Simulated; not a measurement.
## What DFT gives for Li2MgSiO4

```
Li Mg Si O
1.0
     6.36409    0.00000    0.00000
     0.00000    5.41088    0.00000
     0.00000    0.00000    5.00847
Li Mg Si O
4 2 2 8
Cartesian
  4.7750 4.4975 4.9834
  4.7712 0.9134 2.4792
  1.5891 4.4975 4.9834
  1.5929 0.9134 2.4792
  3.1820 1.7949 4.9924
  0.0000 3.6160 2.4882
  0.0000 1.7364 4.9338
  3.1820 3.6745 2.4296
  3.1820 3.7162 0.7858
  0.0000 1.6947 3.2901
  3.1820 2.0924 2.9069
  0.0000 3.3185 0.4027
  5.0194 0.9734 0.4903
  4.5268 4.4375 2.9946
  1.3447 0.9734 0.4903
  1.8373 4.4375 2.9946
```

The numbers come from plane-wave PAW DFT: PBE, no spin polarisation, 420 eV, 4×5×5 Γ-centred k points, fermi-dirac occupations (width 0.1 eV). Nothing was relaxed.

Stress: The pressure is -2.7 GPa (compression positive), so with the atoms held at these fractions the cell would first shrink; the forces are large, so a full relaxation may end otherwise. The principal stresses -3.5, -2.8, -1.9 GPa differ, so its shape would change too.
Formation energy: -2.58 eV an atom against the elements' usual phases (free molecules for gases, crystals otherwise, with no correction for O₂ or N₂), so it is bound against them; other compounds may still compete. Relaxing would lower it.
Forces: The largest is on O13 (and as large on other atoms): 0.89 eV/Å, components (-0.88, 0.07, -0.07). It makes 139° with the line to a nearest neighbour, Si7 at 1.65 Å, pointing away from it.
Band edges: Within 0.7 eV of the edges, the states project mainly on O p (98 %) below the gap and on Li s (36 %), O s (28 %) and Mg s (23 %) above it.
Electronic structure: The gap on the k mesh is 4.45 eV; the mesh may miss the band edges, so the true gap of this level can be smaller.

Origin: a known structure type with other elements, at an estimated volume, so it need not be a known compound. Caveats: an odd or shifted mesh can miss the band edges, so this level's true gap may be smaller.

The run behind this (16 atoms in its input) needed 34 s (wall time) on one thread (processor not recorded). The program was a development build.
